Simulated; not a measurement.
## NiGe: relaxed-ion elastic tensor

Method: DFT PBE, scalar-relativistic, plane waves, PAW. Plane waves to 420 eV; Γ-centred k mesh 12×12×8; Gaussian smearing of 0.10 eV. No spin polarisation.

The cell, relaxed at this level:
```
CELL_PARAMETERS angstrom
3.65150 0.00000 0.00000
-1.82575 3.16229 0.00000
0.00000 0.00000 4.92834
ATOMIC_POSITIONS crystal
Ni 0.00000 0.00000 0.00000
Ni 0.00000 0.00000 0.50000
Ge 0.33333 0.66667 0.25000
Ge 0.66667 0.33333 0.75000
```

The structure comes from a generated guess, relaxed at this level; another structure or a mixture of phases may lie lower. In a metal, frequencies and elastic constants depend on the k mesh and the smearing, soft modes and shear constants most.

Question: Give the relaxed-ion elastic constants (GPa, Voigt order xx yy zz yz xz xy, on the Cartesian axes of the cell above).

Answer:
C11 = 185.5, C12 = 124.5, C13 = 94.3, C22 = 185.5, C23 = 94.3, C33 = 244.8, C44 = 92.1, C55 = 92.1, C66 = 30.5 GPa; the others vanish.

Question: Is the crystal stable against homogeneous strain?

Answer: Yes: the least eigenvalue of the tensor is 30.5 GPa.

Question: And the moduli of a polycrystal (Hill averages)?

Answer: B = 138 GPa, G = 56 GPa, E = 148 GPa, ν = 0.32.

Cost: the PBE elastic-constant run behind this (4 atoms in its input) took 10 min (wall time) on one thread of Arm Neoverse V1, with a peak memory of 0.79 GiB. The command was `dft run input.yaml --threads 1 --pin off --max-ram 2560MiB --backend cpu --events-out ev --progress --plain --runs-dir out`. The host was shared, and the program was a development build.
